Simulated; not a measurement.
**Zr3Si: what a guessed cell relaxes into**

The task: take a trial cell of Zr3Si to zero force and stress.

Program: an electronic-structure code. Level of theory: DFT PBE, scalar-relativistic, plane waves, PAW. These are calculated values, not measurements.

## Step 1: The system as given

The structure is cubic, space group Fm-3m (No. 225). Conventional cell: a = 7.032 Å, b = 7.032 Å, c = 7.032 Å, α = 90.00°, β = 90.00°, γ = 90.00°. Zr (site symmetry -43m) has 4 Zr at 3.05 Å and 4 Si at 3.05 Å in its first shell of neighbours. Zr (site symmetry m-3m) is surrounded by 8 Zr at 3.05 Å. Si (site symmetry m-3m) has 8 Zr at 3.05 Å in its first shell of neighbours.

Structure file:

```
CELL_PARAMETERS angstrom
0.00000 3.51625 3.51625
3.51625 0.00000 3.51625
3.51625 3.51625 0.00000
ATOMIC_POSITIONS crystal
Zr 0.25000 0.25000 0.25000
Zr 0.75000 0.75000 0.75000
Zr 0.50000 0.50000 0.50000
Si 0.00000 0.00000 0.00000
```

Recipe of the guess: species swapped into a database cell of Li3Zn (Fm-3m, No. 225), with Zr on the Li sites and Si on the Zn sites. Its size is a rough estimate.

## Step 2: Probe: one point on a coarse mesh

File input.yaml:

```yaml
crystal:
  lattice:
    - [0.0, 3.51624517, 3.51624517]
    - [3.51624517, 0.0, 3.51624517]
    - [3.51624517, 3.51624517, 0.0]
  atoms:
    - { symbol: Zr, position: [0.25, 0.25, 0.25] }
    - { symbol: Zr, position: [0.75, 0.75, 0.75] }
    - { symbol: Zr, position: [0.5, 0.5, 0.5] }
    - { symbol: Si, position: [0.0, 0.0, 0.0] }
basis:
  ecutwfc: 420
kpoints:
  mp_grid: { grid: [4, 4, 4] }
hamiltonian:
  xc: pbe
scf:
  occupations: { method: gaussian, width: 0.1 }
  lower_state_search: "off"
output:
  forces: true
  stress: true
  eigenvalues: true
```

Launch:

```sh
$ dft run input.yaml --threads 1 --pin off --max-ram 2560MiB --backend cpu --events-out ev --progress --plain --runs-dir out
```

Further runs follow: a loose first relaxation; spin check on a coarse mesh; full relaxation.

**Question.** What will these runs give? Wanted: conventional cell; volume; energy over the elements; gap on the mesh; total moment.

As calculated:

| quantity | value |
| --- | --- |
| symmetry at the end (tolerance 0.05 Å) | space group Fm-3m (No. 225) |
| conventional cell | a = 6.829 Å, b = 6.829 Å, c = 6.829 Å, α = 90.00°, β = 90.00°, γ = 90.00° |
| volume | 19.90 Å³/atom |
| energy over the elements | -0.17 eV/atom |
| gap on the mesh | none (metal) |
| total moment | 0.65 μB/cell |

In words: The space group Fm-3m (No. 225) is kept, and the volume per atom shrinks by 8.4 % from the first guess. A negative formation energy is needed for stability but isn't enough; other structures and compounds were not set against it here. No finished test with a distortion of lower symmetry is shown, so the end may be a saddle point. Other magnetic orders were not searched.

Wall times with 4 atoms in the input, where recorded: PBE single point (2 runs), 3.4 to 7.9 s each; PBE cell relaxation (2 runs), 15 s to 3.2 min each. They ran on one thread of AMD EPYC (Zen 3). The times give a sense of scale, and aren't a controlled comparison. The hosts were shared with other jobs. The program was a development build.
